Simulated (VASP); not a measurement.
Set up this calculation in VASP 6.6.1, as the native input.

* Task: single point
* Functional: PBE0
* Dispersion: D3(BJ)
* Potentials or basis: VASP PAW PBE potentials, release 64 (Ge_d, Se)
* Cutoff: 520 eV
* k mesh: 1 × 1 × 1
* Occupations: gaussian, width 0.01 eV
* Spin: no spin polarisation
* Grid for exact exchange (PRECFOCK): Normal
* Exchange at q = 0: default
* Further INCAR settings: ALGO = Normal; EDIFF = 1e-06

GeSe (Germanium monoselenide), in a box:

```
Ge Se
1.0
     9.00000    0.00000    0.00000
     0.00000    9.00000    0.00000
     0.00000    0.00000   12.00000
Ge Se
1 1
Direct
  0.50144 0.50233 0.41389
  0.50144 0.50233 0.59178
```

These files were run (other wordings do the same):

POSCAR

```
GeSe
1.0
    9.0000000000      0.0000000000      0.0000000000
    0.0000000000      9.0000000000      0.0000000000
    0.0000000000      0.0000000000     12.0000000000
Ge Se
1 1
Direct
    0.5014444400      0.5023333300      0.4138904600
    0.5014444400      0.5023333300      0.5917762100
```

INCAR.step1

```
ALGO = Normal ; EDIFF = 1E-5
ENCUT = 520 ; GGA = PE
ISIF = 2 ; ISMEAR = 0
LASPH = True ; LCHARG = False
LREAL = False ; LWAVE = True
NELM = 80 ; PREC = Accurate
SIGMA = 0.01
```

INCAR.step2

```
AEXX = 0.25 ; ALGO = Normal
EDIFF = 1E-6 ; ENCUT = 520
GGA = PE ; ISIF = 2
ISMEAR = 0 ; ISTART = 1
IVDW = 12 ; LASPH = True
LCHARG = False ; LHFCALC = True
LREAL = False ; LWAVE = False
NELM = 80 ; PREC = Accurate
PRECFOCK = Normal ; SIGMA = 0.01
```

KPOINTS

```
k-points
0
Gamma
  1 1 1
```

Potentials or basis: VASP PAW PBE potentials, release 64 (Ge_d, Se).

The run is started by

```bash
$ cat potpaw_PBE.64/Ge_d/POTCAR potpaw_PBE.64/Se/POTCAR > POTCAR
$ cp INCAR.step1 INCAR
$ mpirun -np 1 vasp_gam > vasp.out
$ cp INCAR.step2 INCAR
$ mpirun -np 1 vasp_gam > vasp.out
```

Results of the run:

The largest force is 0.116 eV/Å. The gap between the frontier levels is 5.15 eV and the dispersion energy per atom is -0.022 eV.

Caveat: the PAW data sets were made with another functional, which shifts forces and pressure a little.

Run time: 2.4 min on 1 thread of Intel(R) Xeon(R) Platinum 8488C (Sapphire Rapids) (shared host), peak memory 0.77 GiB.
